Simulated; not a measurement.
**Structure relaxation of Ga₃C**

Theory: DFT PBE, scalar-relativistic, plane waves, PAW. Cutoff 420 eV, Γ-centred k mesh, Gaussian smearing, no spin polarisation in the final step.

The start puts Ga₃C on the BiF3 (D0_3) structure type (Fm-3m, No. 225), with C in place of Bi, Ga in place of F, at a guessed volume.

```yaml
crystal:
  lattice:
    - [0.00000, 3.25354, 3.25354]
    - [3.25354, 0.00000, 3.25354]
    - [3.25354, 3.25354, 0.00000]
  atoms:
    - { symbol: Ga, position: [0.50000, 0.50000, 0.50000] }
    - { symbol: Ga, position: [0.25000, 0.25000, 0.25000] }
    - { symbol: Ga, position: [0.75000, 0.75000, 0.75000] }
    - { symbol: C, position: [0.00000, 0.00000, 0.00000] }
```

Cell and atoms relax at zero pressure; the relaxation can't lower the symmetry of the start. After a coarse first stage the cell is made exact in the group found at 0.06 Å.

Formation energies are uncorrected and refer to the elements' standard structures at the same level.

Problem. Describe the relaxed structure.

Solution. It keeps Fm-3m (No. 225). The result has the BiF3 (D0_3) structure. Conventional cell: a = 6.299 Å. Ga on Wyckoff site b (1 atom of the primitive cell) has 8 Ga at 2.73 Å and 6 C at 3.15 Å; Ga on Wyckoff site c (2 atoms of the primitive cell) is coordinated by 4 C at 2.73 Å, 4 Ga at 2.73 Å and 6 Ga at 3.15 Å; C is coordinated by 8 Ga at 2.73 Å and 6 Ga at 3.15 Å.

```cif
data_structure
_symmetry_space_group_name_H-M 'Fm-3m'
_symmetry_Int_Tables_number 225
_cell_length_a 6.2988
_cell_length_b 6.2988
_cell_length_c 6.2988
_cell_angle_alpha 90.000
_cell_angle_beta 90.000
_cell_angle_gamma 90.000
_cell_volume 249.90
loop_
_atom_site_label
_atom_site_type_symbol
_atom_site_symmetry_multiplicity
_atom_site_Wyckoff_symbol
_atom_site_fract_x
_atom_site_fract_y
_atom_site_fract_z
_atom_site_occupancy
Ga1 Ga 4 b 0.50000 0.00000 0.00000 1
Ga2 Ga 8 c 0.25000 0.75000 0.75000 1
C1 C 4 a 0.00000 0.00000 0.00000 1
```

Problem. What are its volume, energy, density and gap?

Solution. The volume per atom is 15.62 Å³. The density is 5.88 g/cm³. The energy over the elements is 1.17 eV/atom and the gap on the 12×12×12 mesh is 0 eV (a metal).

The final run used a 12×12×12 mesh on its 4-atom cell and 0.10 eV smearing. For metals, differences of a few meV/atom aren't resolved. Symmetry constrained the relaxation, so the result can be a saddle point.

Cost: 4 runs of about 0.73 core-minutes in all, on Intel Xeon Platinum 8259CL (Skylake/Cascade Lake) (shared hosts).